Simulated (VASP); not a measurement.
Here is a VASP 6.6.1 calculation.

Contents of INCAR:

```
SYSTEM = Mn
PREC = Accurate
ENCUT = 520
EDIFF = 1E-7
ISMEAR = -1
SIGMA = 0.1
LREAL = .False.
LASPH = .True.
NELM = 80
ALGO = Normal
ISIF = 2
LWAVE = .False.
LCHARG = .False.
GGA = B5
ALDAX = 1.0
AGGAX = 1.0
AGGAC = 1.0
ALDAC = 0.0
NBANDS = 12
```

KPOINTS

```
regular mesh
0
Gamma
  15 15 15
  0 0 0
```

File POSCAR:

```
Mn
1.0
    2.3749924407      0.0000000000      0.0000000000
    0.0000000000      2.3749924407      0.0000000000
    0.0000000000      0.0000000000      2.3749924407
Mn
1
Direct
    0.0000000000      0.0000000000      0.0000000000
```

Potentials or basis: VASP PAW PBE potentials, release 64 (Mn_pv).

Run with:

```console
$ cat potpaw_PBE.64/Mn_pv/POTCAR > POTCAR
$ mpirun -np 1 vasp_std > vasp.out
```

Task: Predict the band gap on the k mesh.

Result: None (metal or under the smearing width).

Task: Estimate the pressure.

Result: -12.1 GPa.

Caveat: the PAW data sets were made with another functional, which shifts forces and pressure a little; the run has no spin polarisation. Spin polarisation is off, so any magnetic state and its effect on volume and gap are missing.

The BLYP single point behind this needed 16 s on one MPI rank of Intel Xeon Platinum 8559C (Emerald Rapids). The host was shared with other jobs.
